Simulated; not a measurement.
SrZrO₃ (cubic perovskite): a field-response calculation (clamped ions) in a plane-wave code (r2SCAN). The cell was relaxed with r2SCAN and then strained (uniaxial +4.0 % along z, other directions held), with the atoms relaxed again with r2SCAN; k points keep the names of the unstrained zone.

Input file:
```yaml
crystal:
  lattice:
    - [4.1476675949, 0.0, 0.0]
    - [0.0, 4.1476675949, 0.0]
    - [0.0, 0.0, 4.3135742987]
  atoms:
    - { symbol: Sr, position: [0.0, 0.0, 0.0] }
    - { symbol: Zr, position: [0.5, 0.5, 0.5] }
    - { symbol: O, position: [0.5, 0.5, 0.0] }
    - { symbol: O, position: [0.5, 0.0, 0.5] }
    - { symbol: O, position: [0.0, 0.5, 0.5] }
kpoints:
  mp_grid: { grid: [6, 6, 6] }
hamiltonian:
  xc: r2scan
scf:
  occupations: { method: fixed }
dielectric: {}
```

It took 24 s on 1 × NVIDIA H100 80GB HBM3 with 2 threads of AMD EPYC 7R13 Processor (Zen 3), with other jobs on the host, load about 2.1 per core; peak host memory 2.2 GiB.

The log, with set-up remarks and timings taken out:
```
Pseudopotential: Sr, paw, valence charge 10, recommended cutoff 500 eV (meta_gga)
Pseudopotential: Zr, paw, valence charge 12, recommended cutoff 500 eV (meta_gga)
Pseudopotential: O, paw, valence charge 6, recommended cutoff 500 eV (meta_gga)
Functional definition: r2SCAN
Crystal: 5 atoms, lattice volume = 74.207 Å³
Basis set: ecut = 500 eV, 1879 PW (Γ)
Bands: 25, of which v1, the nominal top of the filled ones, is band 20 counted from 1 (19 counted from 0)
Symmetry: 16 space group operations
k-points: 80 of 216 (irreducible under 2 space group operations, time reversal used)
preconditioner: auto → Resta (q_TF=auto, 2.461 Å⁻¹)  ε∞=3.8  [insulator: Δε(μ)=3.996 eV  ℏωp=23.6 eV]
Free energy (F): -9465.706307 eV
Fermi energy:    8.272730 eV
--- Dielectric response (ions clamped): 3 representative field directions + reference, inside a basis on a mesh of 216 k-points ---
  ε∞ (high-frequency dielectric tensor):
        4.230121     0.000000     0.000000
        0.000000     4.230121     0.000000
        0.000000     0.000000     4.176931
  Born effective charges Z* (e; rows j = field, columns β = displacement):
    site 0:
         2.52987    0.00000    0.00000
         0.00000    2.52987    0.00000
         0.00000    0.00000    2.52810
    site 1:
         6.06511    0.00000    0.00000
         0.00000    6.06511    0.00000
         0.00000    0.00000    5.60335
    site 2:
        -1.88099    0.00000    0.00000
         0.00000   -1.88099    0.00000
         0.00000    0.00000   -4.48349
    site 3:
        -1.79027    0.00000    0.00000
         0.00000   -4.92372    0.00000
         0.00000    0.00000   -1.82398
    site 4:
        -4.92372    0.00000    0.00000
         0.00000   -1.79027    0.00000
         0.00000    0.00000   -1.82398
  ε∞ is read to err by 1.4e-2, Z* by 3.5e-2 e
```

ε∞: 4.23 along x and y, 4.18 along z. Born charges, averaged over directions: Sr +2.53, Zr +5.91, O -2.85 to -2.75 e. The program notes that the ground state's band table doesn't vouch for all the bands that the response reads.

The values are computed, spin-unpolarised, and not measurements.
